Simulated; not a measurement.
All numbers below come from an electronic-structure code, DFT PBE, scalar-relativistic, plane waves, PAW. All cells share a 420 eV cutoff and Γ-centred k meshes spaced at most about 0.3 Å⁻¹ (about 0.25 or finer for metals, 2π included). No spin polarisation.

Temperature and zero-point effects are left out.

Two forms of YLu2F3 were relaxed alike.

1.

```
CELL_PARAMETERS angstrom
5.78510 0.00000 0.00000
-2.89255 5.01005 0.00000
0.00000 0.00000 3.81302
ATOMIC_POSITIONS crystal
Y 0.00000 0.00000 0.00000
Lu 0.33333 0.66667 0.00000
Lu 0.66667 0.33333 0.00000
F 0.50000 0.00000 0.50000
F 0.50000 0.50000 0.50000
F 0.00000 0.50000 0.50000
```

2.

```
CELL_PARAMETERS angstrom
3.50267 0.00000 0.00000
0.00000 3.50267 0.00000
0.00000 0.00000 9.57942
ATOMIC_POSITIONS crystal
Y 0.00000 0.00000 0.50000
Lu 0.00000 0.50000 0.16730
Lu 0.50000 0.00000 0.83270
F 0.50000 0.50000 0.00000
F 0.00000 0.00000 0.00000
F 0.50000 0.50000 0.50000
```

Task: Which is lower in energy, and by how much?

Result: Cell 2 is lower, by 275 meV/atom. Cell 1 has space group P6/mmm (No. 191), 18.4 Å³/atom and no gap on its mesh; cell 2 has space group P-4m2 (No. 115), 19.6 Å³/atom and no gap. Counting F atoms around Lu and Y (those within 1.25 times the shortest such distance or 1.15 times the sum of covalent radii, 1.27 where that leaves under three; the shortest distance is added where it exceeds 1.18 times the sum of covalent radii), cell 1 has Y 12 from 3.5 Å, Lu 6 and cell 2 has Y 4, Lu 4. The lower one is the more open, so pressure narrows the difference. In cell 1, Y has 6 Lu at 3.34 Å, 12 F at 3.46 Å and 2 Y at 3.81 Å; Lu has 6 F at 2.53 Å, 3 Y at 3.34 Å and 3 Lu at 3.34 Å; F is surrounded by 4 Lu at 2.53 Å, 4 F at 2.89 Å and 4 Y at 3.46 Å. In cell 2, around Y lie 4 F at 2.48 Å, 4 Y at 3.50 Å and 4 Lu at 3.64 Å; around Lu lie 4 F at 2.37 Å, 4 Lu at 3.50 Å, 2 F at 3.64 Å and 2 Y at 3.64 Å; F on its first site has 4 Lu at 2.37 Å and 4 F at 2.48 Å; 2 more sites not described. Both come from invented guesses. The lowest form computed isn't among them: it has space group R-3m (No. 166), 22.4 Å³/atom and lies 17 meV/atom below the best shown.

Cells relaxed within their symmetry can be saddle points. Some structure types and database cells were kept out of the candidates from the start, so a known form may be missing.
